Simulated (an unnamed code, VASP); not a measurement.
## Two plane-wave programs on Fe

File INCAR:

```
SYSTEM = Fe
AGGAC = 1.0
AGGAX = 1.0
ALDAC = 0.0
ALDAX = 1.0
ALGO = Normal
EDIFF = 1E-6
ENCUT = 520
GGA = B5
ISIF = 2
ISMEAR = -1
LASPH = .TRUE.
LCHARG = .FALSE.
LREAL = .FALSE.
LWAVE = .FALSE.
NBANDS = 10
NELM = 60
PREC = Accurate
SIGMA = 0.1
```

The input KPOINTS:

```
k-points
0
G
  15 15 15
  0 0 0
```

POSCAR

```
Fe
1.0
    2.2707438387      0.0000000000      0.0000000000
    0.0000000000      2.2707438387      0.0000000000
    0.0000000000      0.0000000000      2.2707438387
Fe
1
Direct
    0.0000000000      0.0000000000      0.0000000000
```

Input for the unnamed code:

```yaml
crystal:
  lattice:
    - [2.2707438387, 0.0, 0.0]
    - [0.0, 2.2707438387, 0.0]
    - [0.0, 0.0, 2.2707438387]
  atoms:
    - { symbol: Fe, position: [0.0, 0.0, 0.0] }
hamiltonian:
  xc: blyp
  pseudopotentials:
    kind: paw
    paw:
      Fe: "pseudopotentials/Fe.paw"
basis:
  ecutwfc: 420
  fft_grid_basis: typed
kpoints:
  mp_grid: { grid: [15, 15, 15], shift: [0, 0, 0] }
magnetization:
  spin_polarized: false
scf:
  occupations: { method: fermi_dirac, width: 0.1 }
  lower_state_search: "off"
output:
  stress: true
  write_density: true
  write_potential: true
  elf: true
  volumetric_format: npy
```

Alike in both runs: task single point; functional BLYP; k mesh 15 × 15 × 15; occupations fermi-dirac, width 0.1 eV; no spin polarisation.

```csv
,VASP,unnamed code
version,VASP 6.6.1,unnamed code
potentials or method,"VASP PAW PBE potentials, release 64 (Fe)","plane waves (420 eV) with PAW, scalar-relativistic"
plane-wave cutoff (eV),520,420
valence electrons in the cell,8,16
```

VASP gave:

- pressure (GPa): 7.7

Problem. Which values does the unnamed code return?

Solution. Pressure (GPa): 8.0.

The two sets of potentials don't hold the same shells in valence.

Caveats: the PAW data sets were made with another functional, which shifts forces and pressure a little (VASP); the run has no spin polarisation. Spin polarisation is off, so any magnetic state and its effect on volume and gap are missing.

Cost of the runs:

- unnamed code: 0.75 s of wall time on 2 threads of an AMD EPYC 9R14 (Zen 4), started by `dft run input.yaml --threads 2 --pin off --max-ram 5120MiB --backend cpu --events-out ev --progress --plain --runs-dir out`.

Each run was timed once on a host shared with other jobs, which can slow it. A run may also have computed things that aren't shown. The unnamed code was a development build.
